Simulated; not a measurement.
input.yaml

```yaml
crystal:
  lattice:
    - [-2.9773321013, 2.9790067394, 1.6030901642]
    - [2.9790067394, -2.9773321013, 1.6030901642]
    - [2.9770686044, 2.9770686044, -1.600020461]
  atoms:
    - { symbol: Sn, position: [2.31878e-05, 0.9999768122, 0.0] }
    - { symbol: Sn, position: [0.7499768122, 0.2500231878, 0.5] }
hamiltonian:
  xc: pbe
  pseudopotentials:
    kind: paw
    paw:
      Sn: "pseudopotentials/Sn.paw"
basis:
  ecutwfc: 420
  fft_grid_basis: typed
kpoints:
  mp_grid: { grid: [11, 11, 8], shift: [0, 0, 0] }
magnetization:
  spin_polarized: false
scf:
  occupations: { method: cold, width: 1.0 }
  lower_state_search: "off"
output:
  stress: true
```

Output

```
band count auto-derived: 19 (N_el = 28.0; filled up to band 14; 18 by the electrons, moments and atoms)
Engine: dft, x86_64-unknown-linux-gnu
Pseudopotentials: kind: paw
Pseudopotential: Sn, paw, valence charge 14, recommended cutoff 420 eV (normal) 
Functional definition: PBE
  parameter kappa = 0.804
  parameter beta = 0.06672455060314922
  exchange = pbe_x(kappa = kappa, mu = beta*pi^2/3)
  correlation = pbe_c(beta = beta)
Crystal: 2 atoms, lattice volume = 56.869 Å³
Basis set: ecut = 420 eV, 1113 PW (Γ)
Bands: 19, of which v1, the nominal top of the filled ones, is band 14 counted from 1 (13 counted from 0)
Symmetry: 4 space group operations
Space group: C2/c (ITA 15), of the structure as read, at distance tolerance 3.8e-5 Å
k-points: 270 of 968
Non-local potential: Sn, projectors of the file, l = 0: 2, l = 1: 2, l = 2: 2, l = 3: 2
PAW form: soft (Blöchl's): semilocal exchange-correlation on the pseudo side does not see the compensation charge
PAW one-centre angular grid: Sn, 590 points (default); XC on 64 Gauss nodes
Initial density: superposition of atomic densities (neutral atoms: chi_scale 0, normalization atom), corrected by the library's trained network
Initial wavefunctions: pseudopotential atomic-orbital guess
Functional: x = pbe(κ = 0.804, μ = 0.2195149727645171), c = pbe(β = 0.06672455060314922)
SCF iter   1: F=—  HF=-12048.323405 eV  |F-HF|=—  |Δ(HF+E_count)|=         —  Δρ=9.11e-4  dr2=3.44e-4  ethr=1.77e-3  ⟨swp⟩=5.1  Hψ=23534  notcnv=0
SCF iter   2: F=—  HF=-12048.322168 eV  |F-HF|=—  |Δ(HF+E_count)|=   1.24e-3  S|Δr|=    0.00e0  Δρ=5.84e-4  dr2=1.74e-4  ethr=1.23e-6  ⟨swp⟩=2.3  Hψ=11416  notcnv=0
SCF iter   3: F=—  HF=-12048.322212 eV  |F-HF|=—  |Δ(HF+E_count)|=   4.33e-5  S|Δr|=    0.00e0  Δρ=2.58e-4  dr2=3.02e-5  ethr=6.23e-7  ⟨swp⟩=2.0  Hψ=8806  notcnv=0
SCF iter   4: F=—  HF=-12048.322220 eV  |F-HF|=—  |Δ(HF+E_count)|=   8.64e-6  S|Δr|=    0.00e0  Δρ=1.11e-4  dr2=4.42e-6  ethr=1.08e-7  ⟨swp⟩=2.0  Hψ=6227  notcnv=0
SCF iter   5: F=—  HF=-12048.322217 eV  |F-HF|=—  |Δ(HF+E_count)|=   2.95e-6  S|Δr|=    0.00e0  Δρ=2.06e-5  dr2=1.88e-7  ethr=1.58e-8  ⟨swp⟩=2.0  Hψ=8873  notcnv=0
SCF iter   6: F=-12048.322217 eV  HF=-12048.322217 eV  |F-HF|=1.48e-8  |Δ(HF+E_count)|=   3.13e-8  S|Δr|=    0.00e0  Δρ=6.12e-6  dr2=1.46e-8  ethr=3.57e-10  ⟨swp⟩=4.8  Hψ=18323  notcnv=0
SCF 1 converged in 6 iterations: F = -12048.322217 eV  dr2 = 1.46e-8
SCF converged after 6 iterations
Stability not checked: this state was not tested for a lower state beside it, because cold or Methfessel-Paxton smearing, or corrected tetrahedra, fill the levels in a way that the test cannot read (fill_not_monotonic; see scf.lower_state_search)
Free energy (F): -12048.322217 eV
Harris-Foulkes:  -12048.322217 eV  (|F-HF|=1.48e-8)
Internal energy: -12048.362168 eV  (E = F + TS)
E sigma→0 (E₀):  -12048.335534 eV
Entropy (-TS):   0.039951 eV (19.975 meV/atom)
Fermi energy:    10.033418 eV
--- Per-component energies (eV) ---
  E_band       = -181.762027
  E_kinetic    = 372.174070
  E_local      = -1763.967081  (includes V_loc(G=0)·N_el)
  E_nonlocal   = -64.895594
  E_hartree    = 1088.053703
  E_xc         = -764.845834
  E_vxc        = -191.666168  (∫ρ·V_xc dr)
  E_paw        = -8271.976800  (= ΣΔE_a)
  E_vpaw       = -709.522097  (= ΣTr[D̂ρ^β])
  E_aug_tail   = -0.000001  (compensation charges beyond the density's cutoff)
  E_ewald      = -2642.904631
  E_smearing   = 0.039951  (= −TS)
  E_closure    = -0.000000  (closes the sum)
  Σ components = -12048.322217   (vs F -12048.322217, Δ=0.00e0)
--- Stress (GPa, compression-positive) ---
       -0.145289      -0.000269      -0.011743
       -0.000269      -0.145289      -0.011743
       -0.011743      -0.011743      -0.023494
  P = ⅓ Tr σ = -0.1047 GPa (-1.047 kbar)
```

Launched by

```sh
dft run input.yaml --threads 1 --pin off --max-ram 3584MiB --backend cpu --events-out ev --progress --plain --runs-dir out
```

On 1 thread of Intel(R) Xeon(R) Platinum 8259CL CPU @ 2.50GHz (Skylake/Cascade Lake) (shared host) this took about 16 s of wall time and 16 s of CPU time.
